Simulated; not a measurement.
The cell is MgF2 (2H monolayer); cell and atoms were relaxed with r2SCAN. The sheet's in-plane cell has a = 2.937 Å, b = 2.937 Å (γ = 120.0°), and its outermost atoms lie 2.25 Å apart along the normal. Mg has 6 F at 2.04 Å; F has 3 Mg at 2.04 Å.

```
CELL_PARAMETERS angstrom
2.93740 0.00000 0.00000
-1.46870 2.54387 0.00000
0.00000 0.00000 28.41647
ATOMIC_POSITIONS crystal
Mg 0.33333 0.66667 0.31672
F 0.66667 0.33333 0.35632
F 0.66667 0.33333 0.27712
```
Periodic in the plane only; c spans the vacuum.

The questions ask for values computed with a plane-wave code on this geometry. Spin-unpolarised throughout. Whether this structure exists isn't addressed.

Given (12×12×1 mesh): PBE gives an indirect gap of 6.06 eV, from K to Γ; the least direct gap is 6.37 eV at Γ.

(1) How does the gap change from PBE to r2SCAN (12×12×1)?

(2) How does the gap change from PBE to HSE06 (9×9×1)?

(3) Estimate the gap with PBE0 on 9×9×1.

(4) Order these levels by the gap that they give, smallest first.
A. r2SCAN0
B. HSE06
C. PBE0
D. r2SCAN
E. LDA
F. PBE

Answers

(1) With r2SCAN the valence top lies at K and the conduction bottom at Γ, 6.96 eV higher; the smallest vertical gap, at Γ, is 7.25 eV. The gap differs by +0.90 eV from PBE's.

(2) HSE06 gives an indirect gap of 8.27 eV, from K to Γ; the least direct gap is 8.57 eV at Γ. The gap differs by +2.21 eV from PBE's.

(3) With PBE0 the valence top lies at K and the conduction bottom at Γ, 9.04 eV higher; the smallest vertical gap, at Γ, is 9.34 eV. The gap differs by +2.98 eV from PBE's.

(4) E (5.84 eV), F (6.06 eV), D (6.96 eV), B (8.27 eV), C (9.04 eV), A (9.63 eV).

The meshes of the hybrids are coarse, so their gaps aren't converged to the digits shown.

Set aside, since their points miss a band edge that the other levels read or their mesh is too coarse: Hartree-Fock.

Cost: 8 timed runs behind this (inputs of 3 atoms) took 4.1 to 83 s of wall time each (median 28 s), on 2 threads of AMD EPYC 7R13 (Zen 3), plus one NVIDIA H100 GPU for 5 of the runs. Of these: LDA single point, 4.1 s on 2 threads; r2SCAN single point, 8.1 s on 2 threads; PBE0 single point, 48 s on one NVIDIA H100 GPU, with 2 threads; PBE relaxation, 83 s on one NVIDIA H100 GPU, with 2 threads. Each time covers all that its run computed. The hosts were shared, and the program was a development build.
